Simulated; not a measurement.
This guess for Si4Ge3 is about to be relaxed.

```
Si Ge
1.0
     5.18150    2.99154    3.19867
    -5.18150    2.99154    3.19867
     0.00000   -5.98308    3.19867
Si Ge
8 6
Direct
  0.83929 0.98214 0.55357
  0.26786 0.69643 0.41071
  0.55357 0.83929 0.98214
  0.41071 0.26786 0.69643
  0.98214 0.55357 0.83929
  0.69643 0.41071 0.26786
  0.87500 0.87500 0.87500
  0.12500 0.12500 0.12500
  0.16071 0.01786 0.44643
  0.73214 0.30357 0.58929
  0.44643 0.16071 0.01786
  0.58929 0.73214 0.30357
  0.01786 0.44643 0.16071
  0.30357 0.58929 0.73214
```

Theory: DFT PBE, scalar-relativistic, plane waves, PAW. Cutoff 420 eV, Gaussian smearing, Γ-centred meshes. Cell and atoms relax first on a coarse mesh, the cell is then made exact in the group found at 0.06 to 0.08 Å, and last on a converged mesh; the steps can't lower the symmetry of their start. No spin polarisation.

A guess keeps its type if space group and coordination stay and the shape of the cell changes little (axis ratios within about 15 %, angles within 6°); the volume may change.

Q: Does it keep its structure type, or change into something else?

A: It keeps its type. The symmetry stays R3 (No. 146). The volume per atom grows by 2.2 %, from 21.2 to 21.7 Å³. The shortest distance goes from 2.40 Å (Si–Ge and Si–Si) to 2.37 Å (Si–Si). The ratio c/a of the conventional cell changes by a factor of 1.00. Counting neighbours within 15 % of an atom's shortest distance, the start has Ge 4, Si 4 and the end Ge 4, Si 4.

The last run used a 6×6×6 mesh for its 14-atom cell and Gaussian smearing of 0.02 eV. A later test with randomly moved atoms came back to the same energy, though modes that don't fit the test's cell weren't probed.

Of two of the runs behind this (PBE cell relaxation; inputs of 14 atoms), the shorter took 53 s of wall time and the longer 3.9 min, on one thread of Intel Xeon Platinum 8259CL (Skylake/Cascade Lake). Launch command: `dft run input.yaml --threads 1 --pin off --max-ram 2560MiB --backend cpu --events-out ev --progress --plain --runs-dir out`. The hosts were shared, so the times are rough. The program was a development build.
